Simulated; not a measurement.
Calculated with an electronic-structure code: SiCl$_{3}$, settings compared

input.yaml:

```yaml
crystal:
  lattice:
    - [6.223808, 0.0, 0.0]
    - [-3.111904, 5.389976, 0.0]
    - [-3.111904, 1.796659, 6.450967]
  atoms:
    - { symbol: Cl, position: [0.40607, 0.24044, 0.25734] }
    - { symbol: Cl, position: [0.75956, 0.90829, 0.25734] }
    - { symbol: Cl, position: [0.09171, 0.59393, 0.25734] }
    - { symbol: Cl, position: [0.59393, 0.75956, 0.74266] }
    - { symbol: Cl, position: [0.24044, 0.09171, 0.74266] }
    - { symbol: Cl, position: [0.90829, 0.40607, 0.74266] }
    - { symbol: Si, position: [0.05252, 0.94748, 0.15756] }
    - { symbol: Si, position: [0.94748, 0.05252, 0.84244] }
  symmetry: { tolerance: 0.0003 }
kpoints:
  mp_grid: { grid: [4, 4, 4], shift: [0, 0, 0] }
magnetization:
  spin_polarized: false
scf:
  occupations: { method: fermi_dirac }
hamiltonian:
  pseudopotentials: { kind: paw }
  xc: r2scan
basis:
  ecutwfc: 500
output:
  forces: true
  stress: true
  eigenvalues: true
```

The command:

```bash
dft run input.yaml --threads 1 --pin off --max-ram 2560MiB --backend cpu --events-out ev --progress --plain --runs-dir out
```

Origin of the cell: a known structure type with other elements, at an estimated volume, so it need not be a known compound.

The smearing width isn't typed, so it takes its default of 0.1 eV.

Output of this run (shortened):

```
SCF iter   1: F=—  HF=-7788.721736 eV  Δρ=4.89e-3  dr2=6.28e-2  dr2_τ=9.26e-2
SCF iter   2: F=—  HF=-7788.771804 eV  Δρ=2.79e-3  dr2=1.41e-2  dr2_τ=2.89e-4  defer=23
SCF iter   3: F=—  HF=-7788.768960 eV  Δρ=5.10e-4  dr2=6.84e-4  dr2_τ=8.85e-5  defer=9
SCF iter   4: F=—  HF=-7788.768946 eV  Δρ=1.55e-4  dr2=3.01e-5  dr2_τ=2.95e-6  defer=9
SCF iter   5: F=—  HF=-7788.768951 eV  Δρ=3.59e-5  dr2=3.23e-6  dr2_τ=4.02e-7  defer=9
SCF iter   6: F=—  HF=-7788.768952 eV  Δρ=8.26e-6  dr2=1.63e-7  dr2_τ=3.78e-9  defer=9
SCF iter   7: F=-7788.768953 eV  HF=-7788.768953 eV  Δρ=1.22e-6  dr2=4.61e-9  dr2_τ=1.69e-10
SCF 1 converged in 7 iterations: F = -7788.768953 eV  dr2 = 4.61e-9
SCF converged after 7 iterations
Free energy (F): -7788.768953 eV
Harris-Foulkes:  -7788.768953 eV  (|F-HF|=4.44e-9)
Internal energy: -7788.768953 eV  (E = F + TS)
E sigma→0 (E₀):  -7788.768953 eV
Fermi energy:    2.744529 eV
--- Per-component energies (eV) ---
  E_band       = -248.036668
  E_kinetic    = 1044.298200
  E_local      = -1792.969274  (includes V_loc(G=0)·N_el)
  E_nonlocal   = 218.074278
  E_hartree    = 558.376618
  E_xc         = -725.540607
  E_vxc        = -906.285375  (∫ρ·V_xc dr)
  E_paw        = -5036.949004  (= ΣΔE_a)
  E_vpaw       = 24.488362  (= ΣTr[D̂ρ^β])
  E_aug_tail   = 0.000230  (compensation charges beyond the density's cutoff)
  E_vtau       = 47.603389  (kinetic-family band-sum trace: ∫τ·v_τ [+ j·A + Jᵃ·Aᵃ] dr)
  E_ewald      = -2053.088086
  E_core_change = -0.971307  (= ΣΔE_core)
  E_smearing   = -0.000000  (= −TS)
  Σ components = -7788.768953   (vs F -7788.768953, Δ=0.00e0)
--- Forces (eV/Å), atoms counted from 1 ---
  atom   1  Cl    -0.650895    -1.184822    -0.282065
  atom   2  Cl     1.351534     0.028719    -0.282066
  atom   3  Cl    -0.700639     1.156103    -0.282066
  atom   4  Cl     0.650895     1.184822     0.282065
  atom   5  Cl    -1.351534    -0.028719     0.282066
  atom   6  Cl     0.700639    -1.156103     0.282066
  atom   7  Si    -0.000000     0.000000     6.501764
  atom   8  Si     0.000000    -0.000000    -6.501764
  max |Σ_I F_I| component: 3.33e-16 eV/Å
--- Stress (GPa, compression-positive) ---
       -5.105339       0.000000      -0.000000
       -0.000000      -5.105339       0.000000
        0.000000       0.000000       8.509716
  P = ⅓ Tr σ = -0.5670 GPa (-5.670 kbar)
```

The same input was run again with these changes:

1. `scf.lower_state_search` default → light
2. `kpoints.mp_grid.grid` [4, 4, 4] → [3, 3, 3]; `basis.xc_grid` default → 3
3. `hamiltonian.dispersion` default → d3bjatm; `kpoints.mp_grid.grid` [4, 4, 4] → [5, 5, 5]
4. `hamiltonian.hubbard` default → { sites: [{ species: Cl, l: p, u_eff: 40.0 }] }; `scf.max_iter` default → 80

| run | end | SCF iterations | P (GPa) | max force component (eV/Å) | gap on mesh (eV) | moment (μB) | ΔE(σ→0) (meV/atom) |
| --- | --- | --- | --- | --- | --- | --- | --- |
| base | converged | 7 | -0.57 | 6.502 | 5.19 | – | 0 |
| 1 | converged | 7 | -0.57 | 6.502 | 5.19 | – | 0.00 |
| 2 | converged | 7 | -0.57 | 6.502 | 5.29 | – | 0.02 |
| 3 | converged | 7 | -1.01 | 6.506 | 5.23 | – | – |
| 4 | converged | 7 | 0.12 | 9.542 | 9.85 | – | – |

Energies are compared only where functional, datasets, charge and starting cell are the same.

Not properties of the system: run 4 (an enormous U).

Caveats of the base run: the given cell is far from equilibrium, with atoms too close or a volume far off.

Time of the base run: 22 s on 1 thread of Intel(R) Xeon(R) Platinum 8259CL CPU @ 2.50GHz (Skylake/Cascade Lake) (shared host), peak memory 1.1 GiB, from the program's own first density.
